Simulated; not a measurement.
Computed with DFT PBE, scalar-relativistic, plane waves, PAW. All cells share a 420 eV cutoff and Γ-centred k meshes spaced at most about 0.3 Å⁻¹ (about 0.25 or finer for metals, 2π included). No spin polarisation.

Temperature and zero-point effects are left out.

Question: Which of these relaxed structures of TlGa3Si is the lowest in energy?
A.

```
CELL_PARAMETERS angstrom
4.22795 0.00000 0.00000
0.00000 4.22795 0.00000
0.00000 0.00000 6.08688
ATOMIC_POSITIONS crystal
Tl 0.00000 0.00000 0.47789
Ga 0.00000 0.50000 0.99462
Ga 0.50000 0.00000 0.99462
Ga 0.50000 0.50000 0.68741
Si 0.50000 0.50000 0.26158
```

B.

```
CELL_PARAMETERS angstrom
4.42312 0.00000 0.00000
0.00000 4.42312 0.00000
0.00000 0.00000 10.93558
ATOMIC_POSITIONS crystal
Tl 0.00000 0.50000 0.75025
Tl 0.50000 0.00000 0.24975
Ga 0.50000 0.00000 0.87538
Ga 0.00000 0.50000 0.12462
Ga 0.50000 0.50000 0.50000
Ga 0.50000 0.00000 0.64212
Ga 0.00000 0.00000 0.50000
Ga 0.00000 0.50000 0.35788
Si 0.50000 0.50000 0.00000
Si 0.00000 0.00000 0.00000
```

Answer: B. The other, A, lies 55 meV/atom higher. Forms: B P4/nmm; A P4mm. Counting Ga or Tl atoms around Si (for each partner element, those within 1.25 times its shortest distance or 1.15 times the sum of covalent radii, where it is the nearest in units of that sum or under 1.3): B has Si 4; A has Si 9. Both come from invented guesses. The lowest form computed isn't among them: it has space group P4/nmm (No. 129), 21.5 Å³/atom and lies 54 meV/atom below the best shown. Even the lowest of the cells shown lies +0.12 eV/atom against the elements.

These runs have no spin–orbit coupling, which can matter for Tl. Cells relaxed within their symmetry can be saddle points. Some candidate types were left out of the draw beforehand, so a known form may be missing.
